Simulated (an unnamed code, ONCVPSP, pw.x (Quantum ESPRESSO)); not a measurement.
**W (Z = 74): does the ONCV potential hold in the solid?**

```json
{
  "Element": "W",
  "Generator": "ONCVPSP 4.0.1.1 (patched build)",
  "Type": "optimised norm-conserving Vanderbilt (ONCV)",
  "Functional": "PBE",
  "Relativity": "scalar-relativistic",
  "Frozen core": "[Kr] 4d10 4f14",
  "Valence charge": "14",
  "Reference configuration": "5s2 5p6 5d4 6s2",
  "Partial waves": "5s+6s: rc 1.95 bohr, ncon 4, nbas 7, qcut 7.5 1/bohr, 3 projectors, debl 1.2 Ha; 5p: rc 1.55 bohr, ncon 4, nbas 8, qcut 8.2 1/bohr, 1 projector; 5d: rc 2.50 bohr, ncon 4, nbas 9, qcut 5.1 1/bohr, 1 projector",
  "Local potential": "polynomial inside 1.30 bohr (lpopt 3, dvloc0 1 Ha)",
  "Core correction": "none"
}
```

Atomic tests: cutoffs needed: 25 Ha and 29 Ha (the cutoffs (Ha) at which the residual kinetic energy of the hardest occupied pseudo-wave falls to 1 and 0.1 mHa per electron); ghost test: no bound ghost flagged; GHOST(+) flagged for s at 395.6 eV; configuration tests: 1 of 4 tests not solved or not reliable.

Crystal test: sc W in pw.x 7.5, no spin, 12³ k-points, Fermi–Dirac smearing 0.01 Ry, cutoffs 70/280 Ry. The reference is all-electron LAPW (unnamed code) with the same functional, mesh and smearing; V0 and B0 come from Birch–Murnaghan fits to the pressures at five volumes. Errors are pseudo minus all-electron; Δ is the rms difference of the E(V) curves that follow from these fits, minima aligned, over ±6 % about the mean V0. Mesh and smearing are coarse, so the numbers serve the comparison and aren't converged zero-temperature values; the lattice is a test structure that the element need not adopt.

```
V (Å³/atom)  P all-electron (GPa)  P pseudo (GPa)
     17.612                  9.79            6.51
     18.076                  3.46            0.52
     18.539                 -2.09           -4.75
     19.002                 -6.95           -9.36
     19.466                -11.21          -13.39
```

All-electron: a0 = 2.638 Å (V0 = 18.36 Å³/atom), B0 = 216.4 GPa.

Pseudopotential: mean pressure error (GPa): -2.70; a0 (Å): 2.626; a0 error (%): -0.44; B0 error (%): +0.2; Δ (meV/atom): 11.4. Atomic configuration tests: 1 of 4 tests not solved or not reliable.

**Question.** At the middle volume, how do free energy and pressure move when the wave cutoff is lowered (ecutrho kept at four times it)?

**Answer.**

```
cutoff (Ry)  shift of F (meV/atom)  shift of P (GPa)
         32                +2139.1            -37.70
         42                 +611.6            -22.90
         56                  +36.1             -2.99
```

The run at the middle volume (84 k-points, 7 iterations) took about 26 s on one core of a shared host (Neoverse-N1, 64 threads, 124 GiB, load 56).
